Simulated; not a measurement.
# The perfect zigzag graphene nanoribbon (N = 4, H edges), part 3 of 4

Aim: is the zigzag graphene nanoribbon (N = 4, H edges) a metal or a semiconductor?

DFT PBE, plane waves, PAW; relaxation of a wire's period (the session's first sound run).

So far, band gap (eV): step 3 (bands of the perfect wire, PBE) 0.535; step 4 (another level of theory, level LDA, cutoff 420 eV, LDA PBE) 0.288; step 5 (another level of theory, level PBEsol, cutoff 420 eV, PBEsol PBE) 0.454; step 6 (another level of theory, level r2SCAN, cutoff 500 eV, r2SCAN PBE) 1.21. Also conductance of the lead as this run defines it (G₀): step 3 1.3e-4.

## Step 7: Another level of theory, level HSE06, cutoff 420 eV

This step: DFT HSE06, plane waves, PAW; levels of a perfect wire at the PBE geometry.

The atoms stay at the PBE geometry and the functional changes. HSE06 mixes in a quarter of short-range exact exchange, which removes part of the self-interaction that closes gaps; it is dear, so the mesh is thinner and no path is run. Against the first PBE run of this kind, the mesh along the wire has 13 points against 33.

input.yaml reads:

```yaml
crystal:
  lattice:
    - [16.24, 0.0, 0.0]
    - [0.0, 7.0, 0.0]
    - [0.0, 0.0, 2.4629816007]
  atoms:
    - { symbol: H, position: [0.214197928, 0.5, 0.0] }
    - { symbol: C, position: [0.281445845, 0.5, 0.0], spin: 0.05 }
    - { symbol: C, position: [0.45579989, 0.5, 0.0] }
    - { symbol: C, position: [0.544200086, 0.5, 0.0] }
    - { symbol: C, position: [0.718554163, 0.5, 0.0], spin: -0.05 }
    - { symbol: H, position: [0.78580209, 0.5, 0.0] }
    - { symbol: C, position: [0.323388449, 0.5, 0.5] }
    - { symbol: C, position: [0.412357164, 0.5, 0.5] }
    - { symbol: C, position: [0.587642825, 0.5, 0.5] }
    - { symbol: C, position: [0.676611558, 0.5, 0.5] }
magnetization:
  spin_polarized: true
kpoints:
  mp_grid: { grid: [1, 1, 13] }
scf:
  occupations: { method: fermi_dirac, width: 0.05 }
hamiltonian:
  xc: hse06
```

Launch:

```
$ dft run input.yaml --threads 8 --pin off --max-ram 16384MiB --backend cpu --events-out ev --progress --plain --runs-dir out
```

Numbers of over 12 decimals in the logs are rounded to 6 here.

Output:

```text
exact exchange: scf.exx.singularity resolves to wigner_seitz, which cuts the screened interaction at the faces of the exchange supercell's Wigner-Seitz cell, so that each pair interacts once, at the shortest of its separations (the periodic images that this leaves out come, for a point-like exchange hole, to about 0.041 eV on a filled level). The cut falls within the interaction's reach, and what an exchange supercel [...]
[...]
--- Band table (eV; the first three rows and the last of 14) ---
  k-point 0 ↑: bands = [... 13 lower, -6.6023, -5.5387, -5.4312, -4.9217, 1.9052]
  k-point 1 ↑: bands = [... 13 lower, -6.6345, -5.9711, -5.5665, -4.7739, 2.0366]
  k-point 2 ↑: bands = [... 13 lower, -6.8747, -6.2119, -5.9999, -4.3331, 2.0168]
  k-point 6 ↓: bands = [... 13 lower, -4.6323, -3.9849, -3.4442, -2.0490, -0.2656]
  guard bands above this table: 10 of the run's 28 bands. The solve was not asked for them (output.publish_guard_bands: true or output.eigenvalues: true publishes all)
[key lines of the parts left out:]
Magnetization: -0.0000 μB (17.0000 up, 17.0000 down)
Free energy (F): -2038.920729 eV
Fermi energy:    -1.060727 eV
```

Elapsed: 31 s, on 8 threads of Arm Neoverse V2, shared host; peak memory 2.5 GiB.

The cell carries a net spin moment of 0.00 μB and an absolute one of 1.23 μB, so the moments cancel.

## Step 8: Levels at the same atoms, level PBE, no spin, cutoff 420 eV

This step: DFT PBE, plane waves, PAW; bands of a perfect wire at the PBE geometry.

The same atoms without spin show what the magnetic order does to the bands. Against the first PBE run of this kind, the mesh along the wire has 25 points against 33.

input.yaml reads:

```yaml
crystal:
  lattice:
    - [16.24, 0.0, 0.0]
    - [0.0, 7.0, 0.0]
    - [0.0, 0.0, 2.4629816007]
  atoms:
    - { symbol: H, position: [0.214197928, 0.5, 0.0] }
    - { symbol: C, position: [0.281445845, 0.5, 0.0] }
    - { symbol: C, position: [0.45579989, 0.5, 0.0] }
    - { symbol: C, position: [0.544200086, 0.5, 0.0] }
    - { symbol: C, position: [0.718554163, 0.5, 0.0] }
    - { symbol: H, position: [0.78580209, 0.5, 0.0] }
    - { symbol: C, position: [0.323388449, 0.5, 0.5] }
    - { symbol: C, position: [0.412357164, 0.5, 0.5] }
    - { symbol: C, position: [0.587642825, 0.5, 0.5] }
    - { symbol: C, position: [0.676611558, 0.5, 0.5] }
kpoints:
  mp_grid: { grid: [1, 1, 25] }
  band_path: { path: ["Γ", Z], npoints: 50 }
scf:
  occupations: { method: fermi_dirac, width: 0.05 }
hamiltonian:
  xc: pbe
```

Output:

```text
[...]
Crystal: 10 atoms, lattice volume = 279.992 Å³
Basis set: ecut = 420 eV, 5449 PW (Γ)
Bands: 27, of which v1, the nominal top of the filled ones, is band 17 counted from 1 (16 counted from 0)
Symmetry: 8 space group operations
[...]
k-points: 13 of 25
[...]
--- Band table (eV; the first three rows and the last of 13) ---
  k-point 0: bands = [... 13 lower, -5.4901, -4.5234, -4.4538, -4.2380, 1.6285, 1.7772, 2.2464, 2.3550, ... 6 higher]
  k-point 1: bands = [... 13 lower, -5.6135, -4.6376, -4.4861, -4.2039, 1.6235, 1.8121, 2.2835, 2.3905, ... 6 higher]
  k-point 2: bands = [... 13 lower, -5.7202, -4.9576, -4.5876, -4.1019, 1.6036, 1.9167, 2.3949, 2.4963, ... 6 higher]
  k-point 12: bands = [... 13 lower, -3.7837, -3.3537, -3.2341, -1.1651, -1.1279, 1.0186, 1.0759, 1.7548, ... 6 higher]
[key lines of the parts left out:]
SCF converged after 8 iterations
Free energy (F): -2038.842255 eV
Fermi energy:    -1.126223 eV
```

Run time: 2.5 s. Hardware: 8 threads; peak memory 0.73 GiB; 18 s of CPU time.

Electronic bands along the path, in eV, zero at the Fermi level:

```tsv
point	band 14	band 15	band 16	band 17	band 18	band 19	band 20	band 21
Γ	-4.36	-3.40	-3.33	-3.11	2.75	2.90	3.37	3.48
halfway	-4.86	-4.73	-3.46	-1.81	2.05	3.97	4.24	4.77
Z	-2.37	-2.36	-2.18	-0.07	0.02	2.08	2.41	2.63
```

Bands cross the Fermi level, where there was a gap of 0.535 eV under PBE at the relaxed period.

## Step 9: At a strained period, period over the relaxed period 1.03, k-mesh 1×1×24

This step: DFT PBE, plane waves, PAW; relaxation at a fixed period.

The period is set to 1.03 times the relaxed one and the atoms relax within it: strain changes bond lengths and angles, which shifts the bands against each other. Against the first PBE run of this kind, the mesh along the wire has 24 points against 33.

The cell differs from the one that the last finished run ended in (c 2.463 → 2.537 Å).

input.yaml reads:

```yaml
crystal:
  lattice:
    - [16.24, 0.0, 0.0]
    - [0.0, 7.0, 0.0]
    - [0.0, 0.0, 2.5368710487]
  atoms:
    - { symbol: H, position: [0.214197928, 0.5, 0.0] }
    - { symbol: C, position: [0.281445845, 0.5, 0.0], spin: 0.05 }
    - { symbol: C, position: [0.45579989, 0.5, 0.0] }
    - { symbol: C, position: [0.544200086, 0.5, 0.0] }
    - { symbol: C, position: [0.718554163, 0.5, 0.0], spin: -0.05 }
    - { symbol: H, position: [0.78580209, 0.5, 0.0] }
    - { symbol: C, position: [0.323388449, 0.5, 0.5] }
    - { symbol: C, position: [0.412357164, 0.5, 0.5] }
    - { symbol: C, position: [0.587642825, 0.5, 0.5] }
    - { symbol: C, position: [0.676611558, 0.5, 0.5] }
magnetization:
  spin_polarized: true
kpoints:
  mp_grid: { grid: [1, 1, 24] }
  band_path: { path: ["Γ", Z], npoints: 50 }
scf:
  occupations: { method: fermi_dirac, width: 0.05 }
hamiltonian:
  xc: pbe
relax:
  max_steps: 40
  f_tol: 0.02
output:
  stress: true
```

Output:

```text
Warning: output.stress: scf.convergence.dr2_threshold = 1e-7 eV (the SCF's general default) is looser than the 1e-9 eV advised for a printed stress (1e-10 eV for each atom of the cell: 10). What an SCF threshold leaves in a stress goes as its square root, and in the free energy as the threshold itself, and one threshold admits the most on a small cell: [figures from the program's tests cut] Every solve of this run an [...]
[...]
Crystal: 10 atoms, lattice volume = 288.392 Å³
Basis set: ecut = 420 eV, 5649 PW (Γ), exchange–correlation on 240×96×36 points (8 copies of the dense FFT grid, shifted against one another)
Bands: 28, of which v1, the nominal top of the filled ones, is band 17 counted from 1 (16 counted from 0)
Symmetry: 4 space group operations
[...]
k-points: 13 of 24
[...]
Starting moments: Σ|m| = 0.1 μB on 2 of 10 sites
[...]
SCF iter   1: F=—  HF=-2043.637314 eV  |F-HF|=—  |Δ(HF+E_count)|=         —  Δρ=3.34e-2 (↑3.34e-2 ↓3.34e-2)  dr2=1.28e1  dr2_m=1.49e-3  M=0.000 μB ∫|m|=0.119 μB  β_m=1.00  ethr=3.10e-3  ⟨swp⟩=6.5  Hψ=3816  notcnv=0  defer=29
[...]
SCF iter  13: F=-2038.662143 eV  HF=-2038.662143 eV  |F-HF|=1.42e-8  |Δ(HF+E_count)|=   2.42e-8  Δρ=3.00e-6 (↑2.86e-6 ↓3.00e-6)  dr2=3.86e-8  dr2_m=1.59e-8  M=-0.000 μB ∫|m|=0.842 μB  ethr=1.27e-9  ⟨swp⟩=3.0  Hψ=1685  notcnv=0
SCF 1 converged in 13 iterations: F = -2038.662143 eV  dr2 = 3.86e-8
[...]
relax step   1: F+E_penalty+E_count = -2038.66214291 eV  Δ(F+E_penalty+E_count) = +0.000e0 eV  max|allowed force component| = 5.150e-1 eV/Å  Δτ_max = 0.0000 Å  (13 SCF iters, dr2 threshold 1.00e-5 eV, accepted)
[...]
SCF iter   7: F=-2038.672487 eV  HF=-2038.672487 eV  |F-HF|=1.12e-8  |Δ(HF+E_count)|=   1.00e-7  Δρ=2.59e-6 (↑2.01e-6 ↓2.59e-6)  dr2=2.91e-8  dr2_m=1.02e-8  M=-0.000 μB ∫|m|=0.837 μB  ethr=2.11e-10  ⟨swp⟩=1.0  Hψ=1886  notcnv=0
SCF 2 converged in 7 iterations: F = -2038.672487 eV  dr2 = 2.91e-8
[...]
relax step   2: F+E_penalty+E_count = -2038.67248686 eV  Δ(F+E_penalty+E_count) = -1.034e-2 eV  max|allowed force component| = 1.920e-1 eV/Å  Δτ_max = 0.0188 Å  (7 SCF iters, dr2 threshold 1.66e-5 eV, accepted)
SCF iter   1: F=—  HF=-2038.673718 eV  |F-HF|=—  |Δ(HF+E_count)|=         —  Δρ=2.47e-4 (↑2.47e-4 ↓2.47e-4)  dr2=3.44e-4  dr2_m=1.08e-5  M=-0.000 μB ∫|m|=0.835 μB  β_m=0.30  ethr=1.04e-5  ⟨swp⟩=2.6  Hψ=1820  notcnv=0  defer=120
[...]
SCF iter   8: F=-2038.673667 eV  HF=-2038.673667 eV  |F-HF|=4.56e-9  |Δ(HF+E_count)|=   8.76e-9  Δρ=1.42e-6 (↑1.42e-6 ↓1.36e-6)  dr2=9.04e-10  dr2_m=4.91e-9  M=0.000 μB ∫|m|=0.832 μB  ethr=8.94e-11  ⟨swp⟩=1.0  Hψ=1835  notcnv=0
SCF 3 converged in 8 iterations: F = -2038.673667 eV  dr2 = 9.04e-10
[...]
relax step   3: F+E_penalty+E_count = -2038.67366689 eV  Δ(F+E_penalty+E_count) = -1.180e-3 eV  max|allowed force component| = 1.834e-2 eV/Å  Δτ_max = 0.0048 Å  (8 SCF iters, dr2 threshold 2.30e-6 eV, accepted)
[...]
SCF iter   4: F=-2038.673667 eV  HF=-2038.673667 eV  |F-HF|=5.03e-10  |Δ(HF+E_count)|=   1.44e-9  Δρ=1.92e-7 (↑1.24e-7 ↓1.92e-7)  dr2=5.68e-10  dr2_m=3.21e-11  M=-0.000 μB ∫|m|=0.832 μB  ethr=1.00e-12  ⟨swp⟩=1.0  Hψ=2246  notcnv=0
SCF 4 converged in 4 iterations: F = -2038.673667 eV  dr2 = 5.68e-10
relax step   4: F+E_penalty+E_count = -2038.67366689 eV  Δ(F+E_penalty+E_count) = -6.252e-9 eV  max|allowed force component| = 1.836e-2 eV/Å  Δτ_max = 0.0000 Å  (4 SCF iters, accepted)
[...]
the band table was solved once a step of the walk had ended and its energy, with any forces and stress, was formed, with the checks that follow a solve (5791 applications of the Hamiltonian). They found nothing against the state; the energy, forces and stress were not computed again (output.eigenvalues in the input reference)
[...]
SCF converged after 4 iterations
Magnetization: -0.0000 μB (17.0000 up, 17.0000 down)
Absolute magnetization: 0.8318 μB (∫|ρ↑−ρ↓|, with the PAW one-centre terms)
[...]
Per-site moments (μB) at R_I (Å): [(-0.00212994, 0.450775), (0.056248, 0.450775), (-0.018450, 0.592136), (0.018450, 0.592136), (-0.056248, 0.450776), (0.00212997, 0.450776), (-0.025996, 0.591272), (0.031793, 0.596194), (-0.031793, 0.596195), (0.025997, 0.591272)]
Free energy (F): -2038.673667 eV
[...]
Internal energy: -2038.673102 eV  (E = F + TS)
E sigma→0 (E₀):  -2038.673384 eV
Entropy (-TS):   -0.000565 eV (-0.056 meV/atom)
Fermi energy:    -1.294407 eV
[...]
--- Forces (eV/Å), atoms counted from 1 ---
  atom   1  H     -0.00917589     0.00000000     0.00000000
  atom   2  C      0.01050141    -0.00000000    -0.00000000
  atom   3  C     -0.01556222    -0.00000000     0.00000000
  atom   4  C      0.01561050     0.00000000    -0.00000000
  atom   5  C     -0.01050136    -0.00000000     0.00000000
  atom   6  H      0.00909227    -0.00000000    -0.00000000
  atom   7  C     -0.01583512    -0.00000000     0.00000000
  atom   8  C      0.01835539     0.00000000    -0.00000000
  atom   9  C     -0.01831677     0.00000000     0.00000000
  atom  10  C      0.01582982    -0.00000000    -0.00000000
  max |Σ_I F_I| component: 1.96e-6 eV/Å
--- Stress (GPa, compression-positive) ---
        0.038183      -0.000000       0.000000
       -0.000000       0.109868       0.000000
        0.000000       0.000000      -7.449443
  P = ⅓ Tr σ = -2.4338 GPa (-24.338 kbar)
--- Band table (eV; the first three rows and the last of 26) ---
  k-point 0 ↑: bands = [... 13 lower, -5.7523, -4.8603, -4.4127, -4.0885, 1.5017, 1.7189, 2.2072, 2.2925, ... 7 higher]
  k-point 1 ↑: bands = [... 13 lower, -5.7186, -4.9696, -4.4519, -4.0541, 1.4897, 1.7543, 2.2447, 2.3282, ... 7 higher]
  k-point 2 ↑: bands = [... 13 lower, -5.6175, -5.2643, -4.5736, -3.9511, 1.4486, 1.8602, 2.3575, 2.4345, ... 7 higher]
  k-point 12 ↓: bands = [... 13 lower, -3.7165, -3.6962, -3.5124, -1.7360, -0.9821, 0.7666, 1.1249, 1.3382, ... 7 higher]
--- Relaxed structure (4 steps of the walk, 4 accepted, 0 SCFs on fresh bases) ---
  F+E_penalty+E_count = -2038.67366689 eV   max|allowed force component| = 1.836e-2 eV/Å
  atoms:
    - { symbol: H, position: [0.215610, 0.500000, -5.018446777154542e-19] }
    - { symbol: C, position: [0.282900, 0.500000, -5.167435591796183e-19] }
    - { symbol: C, position: [0.455804, 0.500000, 0] }
    - { symbol: C, position: [0.544196, 0.500000, 0] }
    - { symbol: C, position: [0.717100, 0.500000, 5.167059226965645e-19] }
    - { symbol: H, position: [0.784390, 0.500000, 5.017461741898396e-19] }
    - { symbol: C, position: [0.324007, 0.500000, 0.500000] }
    - { symbol: C, position: [0.413005, 0.500000, 0.500000] }
    - { symbol: C, position: [0.586995, 0.500000, 0.500000] }
    - { symbol: C, position: [0.675993, 0.500000, 0.500000] }
```

It took 18 s on 8 threads; peak memory 0.91 GiB.

Step by step:

```tsv
step	energy less that of the first step (eV)	largest force component (eV/Å)
1	0.0000	0.5150
2	-0.0103	0.1920
3	-0.0115	0.0183
4	-0.0115	0.0184
```

Forces are held to the 4 operations that the run works with; a distortion that breaks them can't arise in this run.

The atoms that moved most (Å):

```tsv
atom	dx	dy	dz	length
C2	0.024	0.000	0.000	0.024
C5	-0.024	0.000	0.000	0.024
H1	0.023	0.000	0.000	0.023
H6	-0.023	0.000	0.000	0.023
C9	-0.011	0.000	0.000	0.011
C8	0.011	0.000	0.000	0.011
C10	-0.010	0.000	0.000	0.010
C7	0.010	0.000	0.000	0.010
```

The relaxed structure:

```xyz
10
Lattice="16.2400 0.0000 0.0000 0.0000 7.0000 0.0000 0.0000 0.0000 2.5369" Properties=species:S:1:pos:R:3
H     3.5015    3.5000    0.0000
C     4.5943    3.5000    0.0000
C     7.4023    3.5000    0.0000
C     8.8377    3.5000    0.0000
C    11.6457    3.5000    0.0000
H    12.7385    3.5000    0.0000
C     5.2619    3.5000    1.2684
C     6.7072    3.5000    1.2684
C     9.5328    3.5000    1.2684
C    10.9781    3.5000    1.2684
```

Numbers from this step:

- energy at zero smearing: -2038.6734 eV
- absolute moment: 0.8318 μB
- band gap: 0.567 eV

The electronic bands at the labelled points (eV, zero at the Fermi level):

```tsv
point	up 16	up 17	up 18	up 19	down 16	down 17	down 18	down 19
Γ	-3.12	-2.79	2.80	3.01	-3.12	-2.79	2.80	3.01
halfway	-3.28	-1.59	1.93	3.82	-3.28	-1.59	1.93	3.82
Z	-2.22	-0.44	0.31	2.06	-2.22	-0.44	0.31	2.06
```

The gap is 0.567 eV, against 0.535 eV under PBE at the relaxed period, with an absolute moment of 0.83 μB a cell.

## Step 10: At a strained period, period over the relaxed period 1.06, k-mesh 1×1×23

The period is set to 1.06 times the relaxed one and the atoms relax within it: strain changes bond lengths and angles, which shifts the bands against each other. Against the first PBE run of this kind, the mesh along the wire has 23 points against 33.

The cell differs from the one that the last finished run ended in (c 2.537 → 2.611 Å).

input.yaml, as its differences from that of step 9:

```diff
@@ -4,3 +4,3 @@
     - [0.0, 7.0, 0.0]
-    - [0.0, 0.0, 2.5368710487]
+    - [0.0, 0.0, 2.6107604967]
   atoms:
@@ -19,3 +19,3 @@
 kpoints:
-  mp_grid: { grid: [1, 1, 24] }
+  mp_grid: { grid: [1, 1, 23] }
   band_path: { path: ["Γ", Z], npoints: 50 }
```

Output:

```text
[...]
Crystal: 10 atoms, lattice volume = 296.791 Å³
Basis set: ecut = 420 eV, 5857 PW (Γ), exchange–correlation on 240×96×36 points (8 copies of the dense FFT grid, shifted against one another)
Bands: 28, of which v1, the nominal top of the filled ones, is band 17 counted from 1 (16 counted from 0)
[...]
- { symbol: C, position: [0.455834, 0.5, 0.0] }
    - { symbol: C, position: [0.544166, 0.5, 0.0] }
    - { symbol: C, position: [0.715869, 0.5, 0.0] }
    - { symbol: H, position: [0.783206, 0.5, 0.0] }
    - { symbol: C, position: [0.324548, 0.5, 0.5] }
    - { symbol: C, position: [0.413536, 0.5, 0.5] }
    - { symbol: C, position: [0.586464, 0.5, 0.5] }
    - { symbol: C, position: [0.675452, 0.5, 0.5] }
[key lines of the parts left out:]
SCF converged after 9 iterations
Magnetization: -0.0000 μB (17.0000 up, 17.0000 down)
Free energy (F): -2038.113213 eV
Fermi energy:    -1.460315 eV
P = ⅓ Tr σ = -4.5416 GPa (-45.416 kbar)
```

It took 19 s on 8 threads; peak memory 0.93 GiB.

The steps of the relaxation:

```tsv
step	energy less that of the first step (eV)	largest force component (eV/Å)
1	0.0000	0.8707
2	-0.0332	0.2652
3	-0.0352	0.0488
4	-0.0353	0.0008
```

Forces are held to the 4 operations that the run works with; a distortion that breaks them can't arise in this run.

The atoms that moved most (Å):

```tsv
atom	dx	dy	dz	length
C5	-0.044	0.000	0.000	0.044
C2	0.044	0.000	0.000	0.044
H6	-0.042	0.000	0.000	0.042
H1	0.042	0.000	0.000	0.042
C8	0.019	0.000	0.000	0.019
C9	-0.019	0.000	0.000	0.019
C10	-0.019	0.000	0.000	0.019
C7	0.019	0.000	0.000	0.019
```

Final coordinates:

```xyz
10
Lattice="16.2400 0.0000 0.0000 0.0000 7.0000 0.0000 0.0000 0.0000 2.6108" Properties=species:S:1:pos:R:3
H     3.5207    3.5000    0.0000
C     4.6143    3.5000    0.0000
C     7.4027    3.5000    0.0000
C     8.8373    3.5000    0.0000
C    11.6257    3.5000    0.0000
H    12.7193    3.5000    0.0000
C     5.2707    3.5000    1.3054
C     6.7158    3.5000    1.3054
C     9.5242    3.5000    1.3054
C    10.9693    3.5000    1.3054
```

This step gave:

```
energy at zero smearing : -2038.1130 eV
absolute moment         : 0.9299 μB
band gap                : 0.604 eV
```

The gap is 0.604 eV, against 0.535 eV under PBE at the relaxed period, with an absolute moment of 0.93 μB a cell.

(Continued in part 4 of 4.)

[Logs are printed without paths, hosts, clocks, repeated set-up lines and the standing remarks that a program may print on its own settings, such as how far it seeks lower states.]

[Hosts, paths, dates, database ids (printed as entryN), source tags and the programs' standing remarks are cut or masked in the printed files.]
